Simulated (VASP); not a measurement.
# Au (Fm-3m) in VASP: core levels with PBE

Aim: the core levels of Au with PBE.

Everything below comes from runs of VASP 6.6.1. Logs are shortened: lines on timing, memory, paths and dates and some standing lists are left out, and cuts for length are marked.

## Step 1: The structure

Symmetry: Fm-3m, No. 225, cubic system. Conventional cell: a = 4.078 Å, b = 4.078 Å, c = 4.078 Å, α = 90.00°, β = 90.00°, γ = 90.00°. Around Au (site symmetry m-3m) lie 12 Au at 2.88 Å.

## Step 2: Core levels, PBE

INCAR

```
PREC     = Accurate       # precision mode
ENCUT    = 400            # plane-wave cutoff, eV
EDIFF    = 1E-6           # SCF threshold, eV
ISMEAR   = 0              # smearing method
SIGMA    = 0.1            # smearing width, eV
LREAL    = F              # projectors in reciprocal space
LASPH    = T              # aspherical terms in the spheres
NELM     = 60             # most SCF steps
ALGO     = Fast           # electronic algorithm
ISIF     = 2              # what is computed and relaxed
LWAVE    = F              # write WAVECAR
LCHARG   = F              # write CHGCAR
GGA      = PE             # functional
ICORELEVEL= 1
```

KPOINTS

```
Automatic mesh
0
Gamma
  5 5 7
```

POSCAR

```
Au
1.0
    0.0000000000      6.1170000000      6.1170000000
    6.1170000000      0.0000000000      6.1170000000
    4.0780000000      4.0780000000      0.0000000000
Au
18
Direct
    0.0000000000      0.0000000000      0.0000000000
    0.0000000000      0.0000000000      0.5000000000
    0.0000000000      0.3333333333      0.0000000000
    1.0000000000      0.3333333333      0.5000000000
    0.0000000000      0.6666666667      0.0000000000
    0.0000000000      0.6666666667      0.5000000000
    0.3333333333      0.0000000000      0.0000000000
    0.3333333333      1.0000000000      0.5000000000
    0.3333333333      0.3333333333      0.0000000000
    0.3333333333      0.3333333333      0.5000000000
    0.3333333333      0.6666666667      0.0000000000
    0.3333333333      0.6666666667      0.5000000000
    0.6666666667      0.0000000000      0.0000000000
    0.6666666667      0.0000000000      0.5000000000
    0.6666666667      0.3333333333      0.0000000000
    0.6666666667      0.3333333333      0.5000000000
    0.6666666667      0.6666666667      0.0000000000
    0.6666666667      0.6666666667      0.5000000000
```

Potentials or basis: VASP PAW PBE potentials, release 64 (Au).

On the command line:

```
$ cat potpaw_PBE.64/Au/POTCAR > POTCAR
$ mpirun -np 1 vasp_std > vasp.out
```

OUTCAR:

```text
PREC = Accurate
   ENCUT = 400
   EDIFF = 1E-6
   ISMEAR = 0
   LREAL = F
   LASPH = T
   NELM = 60
   ISIF = 2
   GGA = PE

 ion  position               nearest neighbor table
   1  0.000  0.000  0.000-   3 2.88   5 2.88   7 2.88  11 2.88  13 2.88  15 2.88  14 2.88   6 2.88
                             4 2.88   8 2.88   2 2.88   2 2.88
   2  0.000  0.000  0.500-   4 2.88   6 2.88   8 2.88  12 2.88  14 2.88  16 2.88   5 2.88  13 2.88
                             3 2.88   7 2.88   1 2.88   1 2.88
   3  0.000  0.333  0.000-   1 2.88   7 2.88   9 2.88  15 2.88   2 2.88  16 2.88  10 2.88   4 2.88
                             4 2.88  17 2.88   6 2.88   5 2.88
   4  0.000  0.333  0.500-   2 2.88   8 2.88  10 2.88  16 2.88  15 2.88   1 2.88   9 2.88   3 2.88
                             3 2.88  18 2.88   5 2.88   6 2.88
   5  0.000  0.667  0.000-   1 2.88  11 2.88  13 2.88  17 2.88  18 2.88   2 2.88  12 2.88   6 2.88
                             6 2.88   9 2.88   4 2.88   3 2.88
   6  0.000  0.667  0.500-   2 2.88  12 2.88  14 2.88  18 2.88  17 2.88   1 2.88  11 2.88   5 2.88
                             5 2.88  10 2.88   3 2.88   4 2.88
   7  0.333  0.000  0.000-   1 2.88   3 2.88   9 2.88  11 2.88   2 2.88  12 2.88  10 2.88   8 2.88
                             8 2.88  17 2.88  14 2.88  13 2.88
   8  0.333  0.000  0.500-   2 2.88   4 2.88  10 2.88  12 2.88  11 2.88   1 2.88   9 2.88   7 2.88
                             7 2.88  18 2.88  13 2.88  14 2.88
   9  0.333  0.333  0.000-   3 2.88   7 2.88   4 2.88   8 2.88  10 2.88  10 2.88  13 2.88   5 2.88
[... 5 lines left out ...]
  12  0.333  0.667  0.500-   2 2.88   6 2.88   8 2.88   5 2.88   7 2.88  11 2.88  11 2.88   9 2.88
                            17 2.88  10 2.88  16 2.88  18 2.88
  13  0.667  0.000  0.000-   1 2.88   5 2.88  15 2.88  17 2.88  18 2.88   2 2.88  16 2.88  14 2.88
                            14 2.88   9 2.88   8 2.88   7 2.88
  14  0.667  0.000  0.500-   2 2.88   6 2.88  16 2.88  18 2.88  17 2.88   1 2.88  15 2.88  13 2.88
                            13 2.88  10 2.88   7 2.88   8 2.88
  15  0.667  0.333  0.000-   1 2.88   3 2.88  13 2.88  14 2.88   4 2.88  16 2.88  16 2.88  10 2.88
                            18 2.88  11 2.88   9 2.88  17 2.88
  16  0.667  0.333  0.500-   2 2.88   4 2.88  14 2.88  13 2.88   3 2.88  15 2.88  15 2.88   9 2.88
                            17 2.88  12 2.88  10 2.88  18 2.88
  17  0.667  0.667  0.000-   5 2.88  13 2.88   6 2.88  14 2.88  18 2.88  18 2.88   7 2.88   3 2.88
                            12 2.88  16 2.88  15 2.88  11 2.88
  18  0.667  0.667  0.500-   6 2.88  14 2.88   5 2.88  13 2.88  17 2.88  17 2.88   8 2.88   4 2.88
                            11 2.88  15 2.88  12 2.88  16 2.88

  LATTYP: Found a base centered monoclinic cell.
 ALAT       =    12.5692401521
 B/A-ratio  =     0.6882472016
 C/A-ratio  =     0.4588314677
 COS(beta)  =    -0.2294157339

  Lattice vectors:

 A1 = (  -4.0780000000,   2.0390000000,   6.1170000000)
 A2 = (   2.0390000000,  -4.0780000000,   6.1170000000)
 A3 = (   4.0780000000,   4.0780000000,   0.0000000000)

Analysis of symmetry for initial positions (statically):
=====================================================================
 Subroutine PRICEL returns following result:

  LATTYP: Found a face centered cubic cell.
 ALAT       =     4.0779999996

  Lattice vectors:

 A1 = (   0.0000000000,   2.0389999998,   2.0389999998)
 A2 = (   2.0389999998,   0.0000000000,   2.0389999998)
 A3 = (   2.0390000000,   2.0390000000,   0.0000000000)

  18 primitive cells build up your supercell.

 Routine SETGRP: Setting up the symmetry group for a
 base centered monoclinic supercell.

 Subroutine GETGRP returns: Found  4 space group operations
 (whereof  4 operations were pure point group operations)
 out of a pool of  4 trial point group operations.

The static configuration has the point symmetry C_2h.

Analysis of symmetry for dynamics (positions and initial velocities):
=====================================================================
 Subroutine PRICEL returns following result:

  LATTYP: Found a face centered cubic cell.
 ALAT       =     4.0779999996

  Lattice vectors:

 A1 = (   0.0000000000,   2.0389999998,   2.0389999998)
 A2 = (   2.0389999998,   0.0000000000,   2.0389999998)
 A3 = (   2.0390000000,   2.0390000000,   0.0000000000)

  18 primitive cells build up your supercell.

 Routine SETGRP: Setting up the symmetry group for a
 base centered monoclinic supercell.

[... 101 lines left out ...]
   NELM   =     60;   NELMIN=  2; NELMDL= -5     # of ELM steps
   EDIFF  = 0.1E-05   stopping-criterion for ELM
   LREAL  =      F    real-space projection
   EDIFFG = 0.1E-04   stopping-criterion for IOM
   NSW    =      0    number of steps for IOM
   IBRION =     -1    ionic relax: 0-MD 1-quasi-New 2-CG
   NFREE  =      0    steps in history (QN), initial steepest desc. (CG)
   ISIF   =      2    stress and relaxation
   ISYM   =      2    0-nonsym 1-usesym 2-fastsym
   POTIM  = 0.5000    time-step for ionic-motion
   TEBEG  =    0.0;   TEEND  =   0.0 temperature during run
   PSTRESS=    0.0 pullay stress
   NELECT =     198.0000    total number of electrons
   NUPDOWN=      -1.0000    fix difference up-down
   EMIN   =  10.00;   EMAX   =-10.00  energy-range for DOS
   EFERMI =   0.00;   METHOD = LEGACY
   ISMEAR =     0;   SIGMA  =   0.10  broadening in eV -4-tet -1-fermi 0-gaus
   EFERMI_NEDOS =   21; number of points for ismear=-14 and -15
   IALGO  =     68    algorithm
   IMIX   =      4    mixing-type and parameters
     AMIX     =   0.40;   BMIX     =  1.00
     AMIX_MAG =   1.60;   BMIX_MAG =  1.00
  volume/ion in A,a.u.               =      16.95       114.41
  Fermi-wavevector in a.u.,A,eV,Ry     =   1.417246  2.678206 27.328466  2.008586
  Thomas-Fermi vector in A             =   2.538496
   LORBIT       =      0    0 simple, 1 ext, 2 COOP (PROOUT), +10 PAW based schemes
   GGA     = PE    functional components
   LHFCALC =     F    Hartree Fock is set to
   AEXX    =    0.0000 exact exchange contribution
   IVDW    =     0    specifies the selected vdW correction
   LEPSILON=     F    determine dielectric tensor
   LRPA    =     F    only Hartree local field effects (RPA)
 non-spin polarized calculation
 RMM-DIIS sequential band-by-band and
 Gauss-broadening in eV      SIGMA  =   0.10
  energy-cutoff  :      400.00
  volume of cell :      305.18
 maximum number of plane-waves:      5578
   NGX = 29   NGY = 29   NGZ = 19

 number of electron     198.0000000 magnetization

 Free energy of the ion-electron system (eV)
  ---------------------------------------------------
  ext. energy  EPLUGINS =         0.00000000
  ---------------------------------------------------
  free energy    TOTEN  =       -57.53377020 eV

  energy without entropy =      -57.52095931  energy(sigma->0) =      -57.52736475

 the core state eigenenergies are
   1-  1s -80736.5889  2s -14232.8696  2p -12299.0804  3s  -3350.2295  3p  -2789.6018
       3d  -2191.8940  4s   -717.7727  4p   -534.0049  4d   -313.6835  4f    -69.0919
       5s    -96.1102  5p    -47.4398
   2-  1s -80736.5889  2s -14232.8696  2p -12299.0804  3s  -3350.2295  3p  -2789.6018
       3d  -2191.8940  4s   -717.7727  4p   -534.0049  4d   -313.6835  4f    -69.0919
       5s    -96.1102  5p    -47.4398
   3-  1s -80736.5889  2s -14232.8696  2p -12299.0804  3s  -3350.2295  3p  -2789.6018
       3d  -2191.8940  4s   -717.7727  4p   -534.0049  4d   -313.6835  4f    -69.0919
       5s    -96.1102  5p    -47.4398
   4-  1s -80736.5889  2s -14232.8696  2p -12299.0804  3s  -3350.2295  3p  -2789.6018
       3d  -2191.8940  4s   -717.7727  4p   -534.0049  4d   -313.6835  4f    -69.0919
       5s    -96.1102  5p    -47.4398
   5-  1s -80736.5889  2s -14232.8696  2p -12299.0804  3s  -3350.2295  3p  -2789.6018
       3d  -2191.8940  4s   -717.7727  4p   -534.0049  4d   -313.6835  4f    -69.0919
       5s    -96.1102  5p    -47.4398
   6-  1s -80736.5889  2s -14232.8696  2p -12299.0804  3s  -3350.2295  3p  -2789.6018
       3d  -2191.8940  4s   -717.7727  4p   -534.0049  4d   -313.6835  4f    -69.0919
[... 23 lines left out ...]
       3d  -2191.8940  4s   -717.7727  4p   -534.0049  4d   -313.6835  4f    -69.0919
       5s    -96.1102  5p    -47.4398
  15-  1s -80736.5889  2s -14232.8696  2p -12299.0804  3s  -3350.2295  3p  -2789.6018
       3d  -2191.8940  4s   -717.7727  4p   -534.0049  4d   -313.6835  4f    -69.0919
       5s    -96.1102  5p    -47.4398
  16-  1s -80736.5889  2s -14232.8696  2p -12299.0804  3s  -3350.2295  3p  -2789.6018
       3d  -2191.8940  4s   -717.7727  4p   -534.0049  4d   -313.6835  4f    -69.0919
       5s    -96.1102  5p    -47.4398
  17-  1s -80736.5889  2s -14232.8696  2p -12299.0804  3s  -3350.2295  3p  -2789.6018
       3d  -2191.8940  4s   -717.7727  4p   -534.0049  4d   -313.6835  4f    -69.0919
       5s    -96.1102  5p    -47.4398
  18-  1s -80736.5889  2s -14232.8696  2p -12299.0804  3s  -3350.2295  3p  -2789.6018
       3d  -2191.8940  4s   -717.7727  4p   -534.0049  4d   -313.6835  4f    -69.0919
       5s    -96.1102  5p    -47.4398

 E-fermi :   9.6365     XC(G=0): -12.7481

 val. band max:        9.6281400511   @ k =  -0.4000   0.4000   0.1429
 cond. band min:       9.6482677998   @ k =  -0.4000   0.2000   0.0000
 fundamental gap:      0.0201277487
 Fermi energy:         9.6365350536

 k-point     1 :       0.0000    0.0000    0.0000
  band No.  band energies     occupation
      1      -0.3501      2.00000
      2       2.0516      2.00000
      3       2.0516      2.00000
      4       2.0516      2.00000
      5       2.0516      2.00000
      6       2.1980      2.00000
[... 2725 lines left out ...]
    110      13.0488      0.00000
    111      13.9110      0.00000

 [... further k-points ...]

 [bands above 111 left out]

------------------------ aborting loop because EDIFF is reached ----------------------------------------

  FORCE on cell =-STRESS in cart. coord.  units (eV):
  Direction    XX          YY          ZZ          XY          YZ          ZX
  --------------------------------------------------------------------------------------
  -------------------------------------------------------------------------------------
  Total       17.9558714     17.9558714     17.3776696      1.4949561     -0.9306005     -0.9306005
  in kB       94.2676954     94.2676954     91.2321563      7.8484671     -4.8856198     -4.8856199
  external PRESSURE =      93.2558491 kB  Pullay stress =       0.0000000 kB

 VOLUME and BASIS-vectors are now :
 -----------------------------------------------------------------------------
  energy-cutoff  :      400.00
  volume of cell :      305.18
      direct lattice vectors                 reciprocal lattice vectors
     0.000000000  6.117000000  6.117000000    -0.081739415  0.081739415  0.081739415
     6.117000000  0.000000000  6.117000000     0.081739415 -0.081739415  0.081739415
     4.078000000  4.078000000  0.000000000     0.122609122  0.122609122 -0.122609122

 POSITION                                       TOTAL-FORCE (eV/Angst)
 -----------------------------------------------------------------------------------
      0.00000      0.00000      0.00000        -0.000000     -0.000000      0.000000
      2.03900      2.03900      0.00000         0.000000     -0.000000      0.000000
      2.03900      0.00000      2.03900        -0.000000     -0.000000     -0.000000
      4.07800      2.03900      2.03900        -0.000000     -0.000000     -0.000000
      4.07800      0.00000      4.07800         0.000000      0.000000      0.000000
      6.11700      2.03900      4.07800        -0.000000     -0.000000     -0.000000
[... 10 lines left out ...]
      4.07800      4.07800      8.15600        -0.000000     -0.000000      0.000000
      6.11700      6.11700      8.15600        -0.000000     -0.000000      0.000000
 -----------------------------------------------------------------------------------
    total drift:                               -0.000000     -0.000000      0.000000

  FREE ENERGIE OF THE ION-ELECTRON SYSTEM (eV)
  ---------------------------------------------------
  free  energy   TOTEN  =       -57.5337702001 eV

  energy  without entropy=      -57.5209593068  energy(sigma->0) =      -57.52736475
```

It took 25 min on 1 thread of Intel Xeon Platinum 8259CL at 2.50GHz (Skylake/Cascade Lake), shared host; peak memory 0.91 GiB.

What came out:

- Free energy: -57.5338 eV
- Pressure: 9.3 GPa
- Band gap on the k mesh: none (metal or under the smearing width)

Levels at points of the mesh, in eV from the Fermi level:
```csv
k point,band 96,band 97,band 98,band 99,band 100,band 101,band 102,band 103
"(0.00, 0.00, 0.00)",-1.91,-1.91,-1.05,-0.39,-0.39,1.08,1.08,1.08
```

Core levels (eV, on the scale of the bands):
```
atom                                                                                                                                    levels
1 Au  1s -80736.6, 2s -14232.9, 2p -12299.1, 3s -3350.2, 3p -2789.6, 3d -2191.9, 4s -717.8, 4p -534.0, 4d -313.7, 4f -69.1, 5s -96.1, 5p -47.4
2 Au  1s -80736.6, 2s -14232.9, 2p -12299.1, 3s -3350.2, 3p -2789.6, 3d -2191.9, 4s -717.8, 4p -534.0, 4d -313.7, 4f -69.1, 5s -96.1, 5p -47.4
3 Au  1s -80736.6, 2s -14232.9, 2p -12299.1, 3s -3350.2, 3p -2789.6, 3d -2191.9, 4s -717.8, 4p -534.0, 4d -313.7, 4f -69.1, 5s -96.1, 5p -47.4
4 Au  1s -80736.6, 2s -14232.9, 2p -12299.1, 3s -3350.2, 3p -2789.6, 3d -2191.9, 4s -717.8, 4p -534.0, 4d -313.7, 4f -69.1, 5s -96.1, 5p -47.4
5 Au  1s -80736.6, 2s -14232.9, 2p -12299.1, 3s -3350.2, 3p -2789.6, 3d -2191.9, 4s -717.8, 4p -534.0, 4d -313.7, 4f -69.1, 5s -96.1, 5p -47.4
6 Au  1s -80736.6, 2s -14232.9, 2p -12299.1, 3s -3350.2, 3p -2789.6, 3d -2191.9, 4s -717.8, 4p -534.0, 4d -313.7, 4f -69.1, 5s -96.1, 5p -47.4
```

Caveat: the run breaks the cell's symmetry a little.
